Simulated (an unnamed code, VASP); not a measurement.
# AlGa26N27 (Al_Ga) in two plane-wave programs

Aim: how closely do two programs agree when they are given the same cell, functional and k mesh? The cell is taken from a series of runs on this material, whose earlier steps may have relaxed, scaled, displaced or heated it; both programs get it as it stands.

Calculated with the unnamed code; plane waves, with VASP 6.6.1 beside it; r2SCAN.

## (1) Set-up

The cell holds 54 atoms: 26 Ga, 27 N and 1 Al. Its edges and angles: a = 9.542 Å, b = 9.542 Å, c = 9.542 Å, α = 60.0°, β = 60.0°, γ = 60.0°. It derives from GaN (GaN (F-43m)). Nearest the centre at fractional (0.333, 0.667, 0.667): Al54 at 0.01 Å, N41 at 1.89 Å, N44 at 1.90 Å, N43 at 1.90 Å, N35 at 1.90 Å, Ga23 at 3.17 Å, Ga13 at 3.17 Å, Ga26 at 3.17 Å.

As a file:

```
Ga N Al
1.0
     0.00000    6.74729    6.74729
     6.74729    0.00000    6.74729
     6.74729    6.74729    0.00000
Ga N Al
26 27 1
Direct
  0.99943 0.00089 0.99960
  0.99935 0.00090 0.33297
  0.00007 0.99997 0.66634
  0.99926 0.33419 0.99965
  0.99933 0.33424 0.33297
  0.99938 0.33429 0.66608
  0.00008 0.66764 0.99872
  0.99933 0.66745 0.33304
  0.99999 0.66755 0.66641
  0.33278 0.00084 0.99968
  0.33281 0.99993 0.33365
  0.33274 0.00013 0.66626
  0.33274 0.33475 0.99883
  0.33267 0.33415 0.33297
  0.33281 0.33491 0.66639
  0.33277 0.66759 0.99873
  0.33283 0.66752 0.33365
  0.66620 0.00078 0.99964
  0.66602 0.00093 0.33301
  0.66601 0.00088 0.66631
  0.66613 0.33408 0.99963
  0.66611 0.33413 0.33292
  0.66517 0.33487 0.66638
  0.66597 0.66749 0.99969
  0.66512 0.66759 0.33376
  0.66499 0.66766 0.66645
  0.08277 0.08414 0.08301
  0.08279 0.08410 0.41629
  0.08266 0.08416 0.74970
  0.08273 0.41753 0.08285
  0.08274 0.41755 0.41619
  0.08270 0.41753 0.74969
  0.08278 0.75093 0.08289
  0.08271 0.75089 0.41634
  0.08919 0.74864 0.74747
  0.41613 0.08411 0.08315
  0.41615 0.08408 0.41632
  0.41592 0.08427 0.74957
  0.41616 0.41753 0.08283
  0.41609 0.41749 0.41635
  0.41380 0.42406 0.74761
  0.41593 0.75065 0.08317
  0.41381 0.74863 0.42293
  0.41371 0.74881 0.74746
  0.74952 0.08413 0.08305
  0.74941 0.08419 0.41631
  0.74949 0.08423 0.74960
  0.74935 0.41749 0.08301
  0.74929 0.41752 0.41633
  0.74927 0.41758 0.74971
  0.74951 0.75068 0.08315
  0.74923 0.75095 0.41633
  0.74938 0.75075 0.74962
  0.33262 0.66752 0.66631
```

## (2) VASP: single point, r2SCAN

With cell and atoms fixed, the geometry can't cause a difference; cores, projectors, grids and the points listed under the comparison can.

Lines of VASP's logs that name or quote its potential files are left out.

Contents of INCAR:

```
SYSTEM = AlGa26N27
PREC = Accurate
ENCUT = 580
EDIFF = 1E-06
NELM = 120
ISMEAR = 0
SIGMA = 0.01
LREAL = Auto
ALGO = Normal
METAGGA = R2SCAN
LASPH = .TRUE.
NBANDS = 280
LORBIT = 11
LWAVE = .FALSE.
LCHARG = .FALSE.
ISIF = 2
ISYM = 0
GGA_COMPAT = .FALSE.
EFERMI = MIDGAP
LMIXTAU = .TRUE.
KPAR = 4
```

Contents of POSCAR:

```
AlGa26N27
1.0
    0.0000000000      6.7472908298      6.7472908298
    6.7472908298      0.0000000000      6.7472908298
    6.7472908298      6.7472908298      0.0000000000
Ga N Al
26 27 1
Direct
    0.9994326447      0.0008937082      0.9995971100
    0.9993472228      0.0009003380      0.3329733026
    0.0000667046      0.9999712321      0.6663366017
    0.9992571413      0.3341947829      0.9996505058
    0.9993252767      0.3342350179      0.3329722371
    0.9993842446      0.3342909778      0.6660834130
    0.0000752487      0.6676417260      0.9987191716
    0.9993348252      0.6674549226      0.3330435317
    0.9999906290      0.6675463847      0.6664098948
    0.3327802726      0.0008382775      0.9996772935
    0.3328137604      0.9999339243      0.3336481501
    0.3327381236      0.0001265920      0.6662632343
    0.3327379198      0.3347483140      0.9988275144
    0.3326659816      0.3341540604      0.3329667266
    0.3328108007      0.3349135030      0.6663893866
    0.3327681585      0.6675879669      0.9987315586
    0.3328290777      0.6675246304      0.3336515391
    0.6661966596      0.0007805930      0.9996399748
    0.6660161930      0.0009302569      0.3330062398
    0.6660077437      0.0008763987      0.6663062142
    0.6661325471      0.3340785098      0.9996325782
    0.6661056329      0.3341334664      0.3329228764
    0.6651728687      0.3348720916      0.6663781220
    0.6659672470      0.6674856523      0.9996867982
    0.6651211904      0.6675928861      0.3337610707
    0.6649946508      0.6676601358      0.6664486159
    0.0827674557      0.0841362479      0.0830101879
    0.0827909428      0.0841038058      0.4162851432
    0.0826623612      0.0841552306      0.7496981620
    0.0827302532      0.4175348070      0.0828520009
    0.0827376662      0.4175519518      0.4161942436
    0.0826987901      0.4175297493      0.7496902074
    0.0827755650      0.7509270951      0.0828891430
    0.0827051854      0.7508931706      0.4163391330
    0.0891862365      0.7486438536      0.7474694066
    0.4161282183      0.0841073756      0.0831512360
    0.4161472519      0.0840821350      0.4163170822
    0.4159196172      0.0842731564      0.7495720114
    0.4161616875      0.4175253501      0.0828349890
    0.4160928528      0.4174889044      0.4163513020
    0.4138005841      0.4240585946      0.7476106385
    0.4159325644      0.7506506406      0.0831744293
    0.4138127356      0.7486322404      0.4229262124
    0.4137083575      0.7488146864      0.7474570839
    0.7495175461      0.0841320945      0.0830533277
    0.7494057871      0.0841887198      0.4163091747
    0.7494943807      0.0842324645      0.7496010846
    0.7493499791      0.4174931800      0.0830121233
    0.7492852181      0.4175240139      0.4163326441
    0.7492677023      0.4175768660      0.7497136271
    0.7495101468      0.7506793909      0.0831530919
    0.7492252655      0.7509503451      0.4163346657
    0.7493848860      0.7507454342      0.7496152278
    0.3326237910      0.6675236795      0.6663097589
```

Contents of KPOINTS:

```
Points of the shifted mesh
8
Reciprocal
 0.2500000000  0.2500000000  0.2500000000 1
 0.2500000000  0.2500000000  0.7500000000 1
 0.2500000000  0.7500000000  0.2500000000 1
 0.2500000000  0.7500000000  0.7500000000 1
 0.7500000000  0.2500000000  0.2500000000 1
 0.7500000000  0.2500000000  0.7500000000 1
 0.7500000000  0.7500000000  0.2500000000 1
 0.7500000000  0.7500000000  0.7500000000 1
```

The projector-augmented-wave data sets are Ga_d, N and Al (PBE family, release 64).

Started as:

```bash
$ mpirun -np 8 vasp_std
```

Numbers of over 12 decimals in the logs are rounded to 6 here.

Output:

```text
[banner, memory and clock lines left out]
running    8 mpi-ranks, on    1 nodes
[...]
|                                                                             |
|           W    W    AA    RRRRR   N    N  II  N    N   GGGG   !!!           |
|           W    W   A  A   R    R  NN   N  II  NN   N  G    G  !!!           |
|           W    W  A    A  R    R  N N  N  II  N N  N  G       !!!           |
|           W WW W  AAAAAA  RRRRR   N  N N  II  N  N N  G  GGG   !            |
|           WW  WW  A    A  R   R   N   NN  II  N   NN  G    G                |
|           W    W  A    A  R    R  N    N  II  N    N   GGGG   !!!           |
|                                                                             |
|     For optimal performance we recommend to set                             |
|       NCORE = 2 up to number-of-cores-per-socket                            |
|     NCORE specifies how many cores store one orbital (NPAR=cpu/NCORE).      |
|     This setting can greatly improve the performance of VASP for DFT.       |
[...]
|               ----> ADVICE to this user running VASP <----                  |
|                                                                             |
|     You enforced a specific xc type in the INCAR file but a different       |
|     [... a line on the potential file left out ...]
|     I HOPE YOU KNOW WHAT YOU ARE DOING!                                     |
|                                                                             |

 LDA part: xc-table for (None), standard interpolation
 POSCAR, INCAR and KPOINTS ok, starting setup
[...]
entering main loop
       N       E                     dE             d eps       ncg     rms          rms(c)
DAV:   1     0.932206829311E+04    0.93221E+04   -0.18361E+05  4608   0.345E+03
DAV:   2     0.188029392928E+04   -0.74418E+04   -0.70723E+04  4480   0.100E+03
DAV:   3    -0.343142447574E+03   -0.22234E+04   -0.20849E+04  5304   0.350E+02
DAV:   4    -0.677180452008E+03   -0.33404E+03   -0.32426E+03  4848   0.134E+02
[...]
DAV:  23    -0.588526035444E+03    0.12769E-04   -0.12881E-05  4920   0.249E-02    0.369E-03
DAV:  24    -0.588526039704E+03   -0.42604E-05   -0.31530E-06  3848   0.323E-02    0.447E-03
DAV:  25    -0.588526039404E+03    0.30012E-06   -0.60014E-06  4016   0.323E-02
   1 F= -.58852604E+03 E0= -.58852604E+03  d E =0.000000E+00
```

Hardware: 8 MPI ranks of AMD EPYC 9R45 (Zen 5), shared host.

OUTCAR, selected parts (step 2):

```text
  Total        1.6161164      1.6187507      1.6208536     -0.1266470     -0.1259790     -0.1768455
  in kB        4.2146833      4.2215532      4.2270374     -0.3302837     -0.3285416     -0.4611968
  external PRESSURE =       4.2210913 kB  Pullay stress =       0.0000000 kB

 POSITION                                       TOTAL-FORCE (eV/Angst)
 -----------------------------------------------------------------------------------
      6.75060     13.48804      6.74949         0.000060      0.011837     -0.003991
      2.25274      8.98955      6.74896        -0.005212      0.001458     -0.000002
     11.24306      4.49642      6.74755        -0.020793      0.031968      0.002757
      8.99984     13.48721      8.99719        -0.005109      0.018343      0.001476
      4.50184      8.98940      8.99792        -0.011810     -0.008791     -0.011467
      6.74982     11.23739      8.99869         0.012524      0.016889     -0.020246
     11.24342      6.73916      4.50528        -0.022548      0.009371      0.027900
      6.75065      8.98994     11.24632         0.006922     -0.021301      0.020363
      9.00059     11.24369     11.25136         0.002364      0.026901      0.036761
      6.75077      8.99048      2.25102         0.006087     -0.013342     -0.016877
      8.99807      4.49681      8.99244        -0.003122      0.038554     -0.025737
      4.49633      6.74055      2.24594        -0.017840      0.015027     -0.035169
      8.99802      8.98446      4.50372        -0.004635     -0.011197      0.041755
      4.50126      4.49122      4.49923        -0.007878      0.010349      0.021980
[...]
-----------------------------------------------------------------------------------
    total drift:                               -0.070369      0.026462      0.010397

  FREE ENERGIE OF THE ION-ELECTRON SYSTEM (eV)
  ---------------------------------------------------
  free  energy   TOTEN  =      -588.5260394038 eV

  energy  without entropy=     -588.5260394038  energy(sigma->0) =     -588.52603940

[... 2 further parts left out ...]
```

The run ends at a pressure of 0.42 GPa, with forces up to 0.046 eV/Å.

## (3) the unnamed code: single point, r2SCAN

The unnamed code runs on its PAW soft_1 files.

The same cell, functional and mesh now go to the unnamed code.

Contents of input.yaml:

```yaml
crystal:
  checkpoint: "../qm1_M1.relax.run"
  host: checkpoint
basis:
  ecutwfc: 500
  xc_grid: 2
hamiltonian:
  xc: r2scan
  pseudopotentials: { kind: paw, paw: { folder: soft_1 } }
kpoints:
  mp_grid: { grid: [2, 2, 2], shift: [0.5, 0.5, 0.5] }
scf:
  occupations: { method: fixed }
  max_iter: 80
output:
  forces: true
  eigenvalues: true
  charged_corrections: { defect_position: [0.333333, 0.666667, 0.666667] }
checkpoint:
  read: "../qm1_M1.relax.run"
  write: "../qm1_M1.point_neutral.run"
  compress: false
  write_wavefunctions: false
  write_every: 100000
```

Started as:

```bash
$ dft run input.yaml --threads 4 --pin off --max-ram 7536MiB --backend cpu --events-out ev --progress --plain --runs-dir out
```

Output:

```text
Warning: checkpoint.read: spin treatment differs: saved collinear, current unpolarized; the saved charge density seeds this run and the saved magnetisation is not carried: this deck is unpolarised; the saved density holds an absolute magnetisation of 1.1e0 μB; saved orbitals and DFT+U occupations are not carried; the saved kinetic-energy density and PAW projector densities are carried summed over spin
checkpoint.read: the saved state was converged at a total charge of -1 e, and this run's is 0 e: a saved density that it takes is scaled to its electron count
crystal.checkpoint: the structure is that of <dir>, a `relax` run, at its step 4: its result, under r2scan at a charge of -1 e; 54 atoms read, 0 with a starting moment; this deck's charge is 0 e; crystal.structure_sha256 for this input is
Engine: dft, aarch64-unknown-linux-gnu
Pseudopotentials: kind: paw
Pseudopotential: Ga, paw, valence charge 13, recommended cutoff 500 eV (meta_gga), soft_1/Ga.paw
Pseudopotential: N, paw, valence charge 5, recommended cutoff 500 eV (meta_gga), soft_1/N.paw
Pseudopotential: Al, paw, valence charge 3, recommended cutoff 500 eV (meta_gga), soft_1/Al.paw
Functional definition: r2SCAN
  parameter k0 = 0.174
  parameter k1 = 0.065
  parameter a1 = 4.9479
  exchange = r2scan_x(k0 = k0, k1 = k1, a1 = a1)
  correlation = r2scan_c
Crystal: 54 atoms, lattice volume = 614.353 Å³
Basis set: ecut = 500 eV, 15593 PW (Γ), exchange–correlation on 144×144×144 points (8 copies of the dense FFT grid, shifted against one another)
Bands: 292, of which v1, the nominal top of the filled ones, is band 238 counted from 1 (237 counted from 0)
Symmetry: 1 space group operations
Space group: P1 (ITA 1), of the structure as read, at distance tolerance 8.5e-5 Å
k-points: 4 of 8 (time reversal used)
Non-local potential: Ga, projectors of the file, l = 0: 2, l = 1: 2, l = 2: 3, l = 3: 1
Non-local potential: N, projectors of the file, l = 0: 2, l = 1: 2, l = 2: 1
Non-local potential: Al, projectors of the file, l = 0: 2, l = 1: 2, l = 2: 1
PAW form: soft (Blöchl's): semilocal exchange-correlation on the pseudo side does not see the compensation charge
PAW frozen core: Ga, regenerated for the run's functional (the file was generated under x = pbe(κ = 0.804, μ = 0.219515), c = pbe(β = 0.066725))
PAW frozen core: N, regenerated for the run's functional (the file was generated under x = pbe(κ = 0.804, μ = 0.219515), c = pbe(β = 0.066725))
PAW frozen core: Al, regenerated for the run's functional (the file was generated under x = pbe(κ = 0.804, μ = 0.219515), c = pbe(β = 0.066725))
PAW one-centre angular grid: Ga, 590 points (default); XC on 160 Gauss nodes
PAW one-centre angular grid: N, 302 points (default); XC on 160 Gauss nodes
PAW one-centre angular grid: Al, 302 points (default); XC on 160 Gauss nodes
Initial density: read from a saved state, or passed on in memory by an earlier SCF of this step, an earlier step, the calling program or the single point that the run made first
Initial wavefunctions: pseudopotential atomic-orbital guess
Functional: x = r2scan, c = r2scan; τ floored in thin density (d = 2e-4 eV/Å³)
iter 1 solved again at ethr=6.91e-5 eV; its pass at ethr=3.10e-3 eV (dr2=3.29e-1 eV) is discarded
SCF iter   1: F=—  HF=-109514.354962 eV  |F-HF|=—  |Δ(HF+E_count)|=         —  Δρ=1.01e-2  dr2=3.33e-1  dr2_τ=1.82e-3  ethr=6.91e-5  ⟨swp⟩=1.2  Hψ=4917  notcnv=0  defer=204
preconditioner: auto → Resta (q_TF=auto, 2.615 Å⁻¹)  ε∞=4.4  [insulator: Δε(μ)=2.975 eV  Ē_g=17.603 eV  n_scr=168 (ndim 8)  ℏωp=32.7 eV  f_vac=0.001  ε∞_Penn≈4.4]
SCF iter   2: F=—  HF=-109514.220749 eV  |F-HF|=—  |Δ(HF+E_count)|=   1.34e-1  Δρ=3.33e-3  dr2=4.85e-2  dr2_τ=5.00e-4  ethr=6.91e-5  ⟨swp⟩=2.0  Hψ=1829  notcnv=0  defer=206
SCF iter   3: F=—  HF=-109514.197944 eV  |F-HF|=—  |Δ(HF+E_count)|=   2.28e-2  Δρ=1.27e-3  dr2=1.01e-2  dr2_τ=8.99e-5  ethr=1.02e-5  ⟨swp⟩=2.0  Hψ=1895  notcnv=0  defer=143
automatic band count: iteration 3 solves 276 bands in place of 292: the levels show a gap, and the empty bands left out lie too high to hold charge; the band table lists the bands solved (type scf.n_extra_bands for more)
SCF iter   4: F=—  HF=-109514.197570 eV  |F-HF|=—  |Δ(HF+E_count)|=   3.74e-4  Δρ=5.50e-4  dr2=1.01e-3  dr2_τ=1.36e-5  ethr=2.12e-6  ⟨swp⟩=2.0  Hψ=1913  notcnv=0  defer=143
SCF iter   5: F=—  HF=-109514.199344 eV  |F-HF|=—  |Δ(HF+E_count)|=   1.77e-3  Δρ=1.21e-4  dr2=7.56e-5  dr2_τ=1.27e-5  ethr=2.13e-7  ⟨swp⟩=2.0  Hψ=1927  notcnv=0  defer=135
SCF iter   6: F=—  HF=-109514.199279 eV  |F-HF|=—  |Δ(HF+E_count)|=   6.49e-5  Δρ=3.23e-5  dr2=4.71e-6  dr2_τ=3.98e-7  ethr=1.59e-8  ⟨swp⟩=2.0  Hψ=1916  notcnv=0  defer=129
SCF iter   7: F=—  HF=-109514.199286 eV  |F-HF|=—  |Δ(HF+E_count)|=   6.46e-6  Δρ=1.06e-5  dr2=7.33e-7  dr2_τ=7.37e-8  ethr=9.90e-10  ⟨swp⟩=2.0  Hψ=1927  notcnv=0  defer=129
[...]
k-point 1: bands = [... 234 lower, 8.6408, 8.8255, 8.9385, 9.0682, 13.2012, 13.4562, 13.7779, 14.3067, ... 34 higher]
  k-point 2: bands = [... 234 lower, 8.6411, 8.8252, 8.9386, 9.0675, 13.2013, 13.4561, 13.7781, 14.3067, ... 34 higher]
  k-point 3: bands = [... 234 lower, 8.6410, 8.8254, 8.9385, 9.0681, 13.2012, 13.4562, 13.7781, 14.3068, ... 34 higher]
```

Elapsed: 90 s, on 4 threads of Arm Neoverse V1, shared host; peak memory 4.2 GiB.

Reading the cycles: dr2 is the Hartree energy of the density residual (eV), the measure of convergence; HF is the Harris–Foulkes estimate of the energy, which meets the free energy F at convergence.

## (4) Side by side

Known differences besides the potentials themselves: VASP keeps PBE cores, the unnamed code makes them for the functional; fixed occupations in the unnamed code, narrow Gaussian smearing in VASP; the cutoff is 500 eV in the unnamed code and 580 eV in VASP (PREC = Accurate, projectors in real space). Total energies have different zeros and are not compared.

Compared:

```csv
quantity,unnamed code,VASP,difference
gap on the k mesh (eV),2.945,2.936,+0.009
```

The largest component of a force difference here is 47 meV/Å. A gap on the mesh is an upper bound, since the band edges may lie between its points.

## (5) Results

```yaml
r_m_s_force_difference_single_point_r2scan: 13 meV/Å
```

The r.m.s. force difference is 13 meV/Å (single point, r2SCAN), beyond the 12 meV/Å picked in this series as the mark of a large difference. What causes the difference of the single point, r2SCAN pair stays open here. Such differences can come from data sets, numerical settings and the points named under the comparisons, not from the functional's error against experiment.

[Lines on the potential files, build, host, timing and source positions are cut from VASP's logs without a mark.]

[Logs are printed without paths, hosts, clocks, repeated set-up lines and the standing remarks that a program may print on its own settings, such as how far it seeks lower states.]

[Hosts, paths, dates, database ids (printed as entryN), source tags and the programs' standing remarks are cut or masked in the printed files.]

[VASP runs that did not converge can be left out without a line of their own.]
